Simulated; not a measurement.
InGaN2 as one 8-atom ordering (R3m) on the zincblende lattice, relaxed with r2SCAN. The symmetry is R3m (No. 160, trigonal); a = 3.353 Å, c = 33.166 Å in the conventional setting, 13.46 Å³ an atom. Around Ga lie 4 N at 1.92–2.03 Å; around Ga lie 4 N at 1.94–2.03 Å; around In lie 4 N at 2.11–2.17 Å; around In lie 4 N at 2.11–2.14 Å; around N lie 4 Ga at 1.94–2.03 Å; around N lie 3 Ga at 2.03 Å and 1 In at 2.17 Å; around N lie 4 In at 2.11–2.14 Å; around N lie 1 Ga at 1.92 Å and 3 In at 2.11 Å.

```yaml
crystal:
  lattice:
    - [1.67652, 0.96794, 11.05523]
    - [-1.67652, 0.96794, 11.05523]
    - [0.00000, -1.93588, 11.05523]
  atoms:
    - { symbol: Ga, position: [0.99729, 0.99729, 0.99729] }
    - { symbol: Ga, position: [0.25390, 0.25390, 0.25390] }
    - { symbol: In, position: [0.50362, 0.50362, 0.50362] }
    - { symbol: In, position: [0.74691, 0.74691, 0.74691] }
    - { symbol: N, position: [0.31248, 0.31248, 0.31248] }
    - { symbol: N, position: [0.56917, 0.56917, 0.56917] }
    - { symbol: N, position: [0.81149, 0.81149, 0.81149] }
    - { symbol: N, position: [0.05515, 0.05515, 0.05515] }
```

3 runs of a plane-wave code on this cell differ in the functional (and in the settings that go with it). Levels are in eV from each run's valence top; v1 is the last filled band, c1 the first empty one.

Run A, mean stress 0.0 GPa (compression positive):

| point | v2 | v1 | c1 | c2 |
| --- | --- | --- | --- | --- |
| Γ | 0.00 | 0.00 | 0.44 | 2.99 |
| T | -0.04 | -0.04 | 1.56 | 1.98 |
| H₂ | -2.07 | -1.92 | 5.11 | 5.49 |
| L | -1.44 | -1.06 | 3.59 | 3.93 |

Run B, mean stress +4.8 GPa (compression positive):

| point | v2 | v1 | c1 | c2 |
| --- | --- | --- | --- | --- |
| Γ | 0.00 | 0.00 | 0.15 | 2.61 |
| T | -0.04 | -0.04 | 1.30 | 1.65 |
| H₂ | -2.02 | -1.87 | 4.70 | 5.04 |
| L | -1.40 | -1.04 | 3.22 | 3.54 |

Run C, mean stress -0.9 GPa (compression positive):

| point | v2 | v1 | c1 | c2 |
| --- | --- | --- | --- | --- |
| Γ | 0.00 | 0.00 | 1.15 | 3.80 |
| T | -0.04 | -0.04 | 2.22 | 2.72 |
| H₂ | -2.17 | -2.01 | 5.81 | 6.24 |
| L | -1.51 | -1.14 | 4.27 | 4.62 |

Question: Match the runs to PBE, r2SCAN, HSE06.

Answer: A is r2SCAN, B is PBE, C is HSE06. In order of the gap: PBE 0.15, r2SCAN 0.44, HSE06 1.15 eV. The stress vanishes for r2SCAN, which relaxed the cell.

Simulation only: spin-unpolarised, and no claim that this is the phase found in nature.

Spin-orbit coupling is left out.

The program warns that its thresholds are loose for a hybrid's stress.

Wall times with 8 atoms in the input: PBE band structure, 11 s; r2SCAN single point, 24 s; PBE relaxation, 57 s; r2SCAN relaxation, 98 s; HSE06 single point, 5.5 min. They ran on 4 threads of Arm Neoverse V2. Launch command: `dft run input.yaml --threads 4 --pin off --max-ram 6451MiB --backend cpu --events-out ev --progress --plain --runs-dir out`. This isn't a like-for-like benchmark. The hosts were shared with other jobs. The program was a development build.
